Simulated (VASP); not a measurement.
Input and output of a VASP PBE single-point calculation on CdTe (strained wurtzite)

INCAR

```
SIGMA = 0.02
IBRION = -1
ISMEAR = -1
LREAL = .FALSE.
LASPH = .TRUE.
ISIF = 2
LWAVE = .FALSE.
GGA = PE
EDIFF = 1E-7
NBANDS = 26
NSW = 0
LELF = .TRUE.
LCHARG = .TRUE.
NELM = 120
PREC = Accurate
ENCUT = 520
```

KPOINTS

```
KPOINTS created by Atomic Simulation Environment
0
Gamma
6 6 4
0 0 0
```

KPOINTS_OPT

```
special points
6
Reciprocal
0.0000000000 0.0000000000 0.0000000000 1
0.5000000000 0.0000000000 0.0000000000 1
0.3333333333 0.3333333333 0.0000000000 1
0.0000000000 0.0000000000 0.5000000000 1
0.5000000000 0.0000000000 0.5000000000 1
0.3333333333 0.3333333333 0.5000000000 1
```

POSCAR

```
Cd Te
 1.0000000000000000
     4.5877673046873770   -0.0000000000288675    0.0000000000000000
    -2.2938836523186885    3.9731230325253653    0.0000000000000000
     0.0000000000000000    0.0000000000000000    7.6510611331999998
 Cd  Te
   2   2
Cartesian
  0.0000000000166668  2.6487486883406208  0.0154425094172310
  2.2938836523520219  1.3243743441558766  3.8409730760172311
  0.0000000000166668  2.6487486883406208  2.8537054155327697
  2.2938836523520219  1.3243743441558766  6.6792359821327700
```

VASP ran with the recommended PBE PAW datasets (36 valence electrons in the cell).

Command

```
mpirun -np 1 vasp_std
```

From OUTCAR

```
k-points           NKPTS =     21   k-points in BZ     NKDIM =     21   number of bands    NBANDS=     26

   NELECT =      36.0000    total number of electrons

   dimension x,y,z NGX =    36 NGY =   36 NGZ =   60
   dimension x,y,z NGXF=    72 NGYF=   72 NGZF=  120

  energy-cutoff  :      520.00
  volume of cell :      139.46
      direct lattice vectors                 reciprocal lattice vectors
     4.587767305 -0.000000000  0.000000000     0.217970950  0.125845587  0.000000000
    -2.293883652  3.973123033  0.000000000     0.000000000  0.251691174  0.000000000
     0.000000000  0.000000000  7.651061133     0.000000000  0.000000000  0.130700825

 k-points in reciprocal lattice and weights: KPOINTS created by Atomic Simulation Env
   0.00000000  0.00000000  0.00000000       0.007
   0.16666667  0.00000000  0.00000000       0.042
   0.33333333  0.00000000  0.00000000       0.042
   0.50000000 -0.00000000  0.00000000       0.021
   0.16666667  0.16666667  0.00000000       0.042
   0.33333333  0.16666667  0.00000000       0.083
   0.33333333  0.33333333  0.00000000       0.014
   0.00000000  0.00000000  0.25000000       0.014
   ...

 E-fermi :   2.5314

 k-point     1 :       0.0000    0.0000    0.0000
  band No.  band energies     occupation
      1      -8.9070      2.00000
      2      -8.5395      2.00000
      3      -6.0778      2.00000
      4      -6.0681      2.00000
      5      -6.0681      2.00000
      6      -6.0240      2.00000
      7      -6.0240      2.00000
      8      -5.8495      2.00000
      9      -5.8495      2.00000
     10      -5.8216      2.00000
     11      -5.8216      2.00000
     12      -5.5230      2.00000
     13      -2.1986      2.00000
     14       1.4390      2.00000
     15       1.4390      2.00000
     16       2.0203      2.00000
     17       2.1777      2.00000
     18       2.1777      2.00000
     19       2.8715      0.00000
     20       3.9080      0.00000
     21       6.7515      0.00000
     22       6.7515      0.00000
     23       6.8112      0.00000
     24       7.8823      0.00000
     25       7.8823      0.00000
     26       9.5136      0.00000

 k-point     2 :       0.1667    0.0000    0.0000
  band No.  band energies     occupation
      1      -8.8208      2.00000
      2      -8.5012      2.00000
      3      -6.0603      2.00000
      4      -6.0515      2.00000
      5      -6.0094      2.00000
      6      -6.0010      2.00000
      7      -5.9948      2.00000
      8      -5.8583      2.00000
      9      -5.8490      2.00000
     10      -5.8330      2.00000
     11      -5.8182      2.00000
     12      -5.4674      2.00000
     13      -2.0717      2.00000
     14       0.3738      2.00000
     15       0.7374      2.00000
     16       1.1239      2.00000
     17       1.8241      2.00000
     18       1.9761      2.00000
     19       4.0199      0.00000
     20       4.7934      0.00000
     21       6.3828      0.00000
     22       7.0526      0.00000
     23       7.0762      0.00000
     24       7.8330      0.00000
     25       8.5534      0.00000
     26       8.6622      0.00000

 k-point     3 :       0.3333    0.0000    0.0000
  band No.  band energies     occupation
      1      -8.6369      2.00000
      2      -8.4363      2.00000
      3      -6.0299      2.00000
      4      -6.0246      2.00000
      5      -5.9569      2.00000
      6      -5.9544      2.00000
      7      -5.8863      2.00000
      8      -5.8643      2.00000
      9      -5.8377      2.00000
     10      -5.8103      2.00000
     11      -5.7551      2.00000
     12      -5.3476      2.00000
     13      -1.9684      2.00000
     14      -0.8722      2.00000
     15      -0.4894      2.00000
     16       0.6212      2.00000
     17       1.2299      2.00000
     18       1.5933      2.00000
     19       4.6235      0.00000
     20       4.8497      0.00000
     21       6.4632      0.00000
     22       7.0594      0.00000
     23       7.3367      0.00000
     24       8.6349      0.00000
     25       8.9844      0.00000
     26       9.4742      0.00000

 k-point     4 :       0.5000   -0.0000    0.0000
  band No.  band energies     occupation
      1      -8.5312      2.00000
      2      -8.4187      2.00000
      3      -6.0175      2.00000
      4      -6.0150      2.00000
      5      -5.9367      2.00000
      6      -5.9246      2.00000
      7      -5.8984      2.00000
      8      -5.8688      2.00000
      9      -5.8262      2.00000
     10      -5.8047      2.00000
     11      -5.5152      2.00000
     12      -5.3480      2.00000
     13      -2.1049      2.00000
     14      -1.5488      2.00000
     15      -0.4768      2.00000
     16       0.4070      2.00000
     17       0.7546      2.00000
     18       1.4168      2.00000
     19       4.6809      0.00000
     20       4.7609      0.00000
     21       6.1958      0.00000
     22       7.3149      0.00000
     23       7.5570      0.00000
     24       8.1724      0.00000
     25       9.3972      0.00000
     26      10.3903      0.00000

 k-point     5 :       0.1667    0.1667    0.0000
  band No.  band energies     occupation
      1      -8.6851      2.00000
      2      -8.4505      2.00000
      3      -6.0342      2.00000
      4      -6.0328      2.00000
      5      -5.9700      2.00000
      6      -5.9697      2.00000
      7      -5.8724      2.00000
      8      -5.8608      2.00000
      9      -5.8550      2.00000
     10      -5.8390      2.00000
     11      -5.7962      2.00000
     12      -5.3733      2.00000
     13      -1.9374      2.00000
     14      -0.4291      2.00000
     15      -0.2839      2.00000
     16       0.4942      2.00000
     17       1.4359      2.00000
     18       1.4513      2.00000
     19       4.8142      0.00000
     20       5.5831      0.00000
     21       6.3905      0.00000
     22       6.6135      0.00000
     23       7.5472      0.00000
     24       7.7595      0.00000
     25       8.6312      0.00000
     26       9.1837      0.00000

 k-point     6 :       0.3333    0.1667    0.0000
  band No.  band energies     occupation
      1      -8.5321      2.00000
      2      -8.4196      2.00000
      3      -6.0255      2.00000
      4      -6.0019      2.00000
      5      -5.9427      2.00000
      6      -5.9369      2.00000
      7      -5.8773      2.00000
      8      -5.8599      2.00000
      9      -5.8375      2.00000
     10      -5.8179      2.00000
     11      -5.5547      2.00000
     12      -5.3054      2.00000
     13      -1.9820      2.00000
     14      -1.3883      2.00000
     15      -0.4317      2.00000
     16      -0.0283      2.00000
     17       0.8201      2.00000
     18       0.9344      2.00000
     19       5.3670      0.00000
     20       5.6586      0.00000
     21       5.9381      0.00000
     22       7.4229      0.00000
     23       7.4577      0.00000
     24       8.6177      0.00000
     25       9.1703      0.00000
     26       9.3535      0.00000

 k-point     7 :       0.3333    0.3333    0.0000
  band No.  band energies     occupation
      1      -8.4464      2.00000
      2      -8.4464      2.00000
      3      -6.0311      2.00000
      4      -5.9595      2.00000
      5      -5.9595      2.00000
      6      -5.9335      2.00000
      7      -5.8553      2.00000
      8      -5.8553      2.00000
      9      -5.8520      2.00000
     10      -5.8268      2.00000
     11      -5.3562      2.00000
     12      -5.3562      2.00000
     13      -1.7351      2.00000
     14      -1.7351      2.00000
     15      -0.7426      2.00000
     16       0.2554      2.00000
     17       0.2554      2.00000
     18       0.4434      2.00000
     19       5.4773      0.00000
     20       6.2085      0.00000
     21       6.2085      0.00000
     22       8.4885      0.00000
     23       8.4885      0.00000
     24       8.6166      0.00000
     25       8.6166      0.00000
     26       8.6760      0.00000

 k-point     8 :       0.0000    0.0000    0.2500
  band No.  band energies     occupation
      1      -8.8520      2.00000
      2      -8.5911      2.00000
      3      -6.0627      2.00000
      4      -6.0627      2.00000
      5      -6.0374      2.00000
      6      -6.0315      2.00000
      7      -6.0315      2.00000
      8      -5.8446      2.00000
      9      -5.8446      2.00000
     10      -5.8248      2.00000
     11      -5.8248      2.00000
     12      -5.6673      2.00000
     13      -1.7341      2.00000
     14       0.8286      2.00000
     15       1.5354      2.00000
     16       1.5354      2.00000
     17       2.0554      2.00000
     18       2.0554      2.00000
     19       3.8483      0.00000
     20       4.0155      0.00000
     21       6.6520      0.00000
     22       6.8670      0.00000
     23       6.8670      0.00000
     24       7.6380      0.00000
     25       7.6380      0.00000
     26       8.7758      0.00000

 ...

  Total        1.6101949      1.6101949      1.0344014     -0.0000000      0.0000000      0.0000000
  in kB       18.4983918     18.4983918     11.8835071     -0.0000000      0.0000000      0.0000000
  external PRESSURE =      16.2934302 kB  Pullay stress =       0.0000000 kB

 POSITION                                       TOTAL-FORCE (eV/Angst)
 -----------------------------------------------------------------------------------
      0.00000      2.64875      0.01544         0.000000      0.000000      0.004403
      2.29388      1.32437      3.84097        -0.000000      0.000000      0.004403
      0.00000      2.64875      2.85371         0.000000     -0.000000     -0.004403
      2.29388      1.32437      6.67924        -0.000000      0.000000     -0.004403
 -----------------------------------------------------------------------------------
    total drift:                               -0.000000     -0.000000      0.000773

  FREE ENERGIE OF THE ION-ELECTRON SYSTEM (eV)
  ---------------------------------------------------
  free  energy   TOTEN  =        -9.5722902599 eV

  energy  without entropy=       -9.5722902594  energy(sigma->0) =       -9.57229026
```

| Property | Result |
| --- | --- |
| gap between bands v and c | 0.69 eV |
| least direct gap | 0.69 eV |
| pressure | 1.6 GPa |

Band v is the last that the valence electrons fill when counted band by band, and c is the next.

The run took about 94 s on one core of a shared host (Intel Xeon Platinum 8488C) and held 0.33 GiB at most.
